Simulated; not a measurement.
# ErAg under pressure: a rough estimate

These are results of an electronic-structure code, DFT PBE, scalar-relativistic, plane waves, PAW, and for the lanthanide a 4f-in-core norm-conserving potential, not measurements. The screen uses 770 eV, coarse Γ-centred meshes (up to 0.6 Å⁻¹ on the start cell), Gaussian smearing of 0.2 eV, tolerances of 0.08 eV/Å and 0.8 GPa and 16 steps at most, with the symmetry of each start kept. No spin polarisation. Energies are free energies per atom, good to about 0.1 eV/atom between metallic cells, end volumes are rough, and groups of ends are read at 0.1 Å.

Two ends of a structure screen for ErAg. The first is the lowest, with the structure into which a cell as deposited in COD relaxes. Coordination counts all near atoms (those within 1.25 times the shortest distance at each site; a plus sign parts nearer from farther groups).

```
            structure      space group  conventional cell    coordination  V (Å³/atom)  ΔE (eV/atom)
caesium chloride type  Pm-3m (No. 221)        a = 3.594 Å  Er 8+6, Ag 8+6         23.2          0.00
      NaTl (B32) type  Fd-3m (No. 227)        a = 7.019 Å  Er 8+6, Ag 8+6         21.6          0.29
```

Task: At roughly what pressure does the NaTl (B32) type overtake the caesium chloride type in enthalpy, if compression is neglected?

Result: With H = E + PV and fixed volumes, the enthalpies cross at P = ΔE/ΔV = 0.29 eV / (23.2 − 21.6) Å³ = 0.1812 eV/Å³, and with 1 eV/Å³ = 160.2 GPa that is about 29 GPa. An error of 0.10 eV/atom in ΔE would move it by 10 GPa. Both forms shrink under load, the more open one usually more, so the true crossing tends to lie higher. By the same rule 1 other dense end of the screen crosses at a like or lower pressure, so this needn't be the first transition.

The dense cell is held by its symmetry and can be a saddle point at zero pressure. Some candidate types were left out of the draw beforehand, so a known form may be missing.

The lanthanide is trivalent by construction, without f bands, f moments or other valences.

Cost: of two of the runs behind this (PBE cell relaxation; inputs of 2 to 4 atoms), the shorter took 5.9 s of wall time and the longer 23 s, on one thread of Arm Neoverse V2. Launch command: `dft run input.yaml --threads 1 --pin off --max-ram 2816MiB --backend cpu --events-out ev --progress --plain --runs-dir out`. The hosts were shared, so the times are rough. The program was a development build.
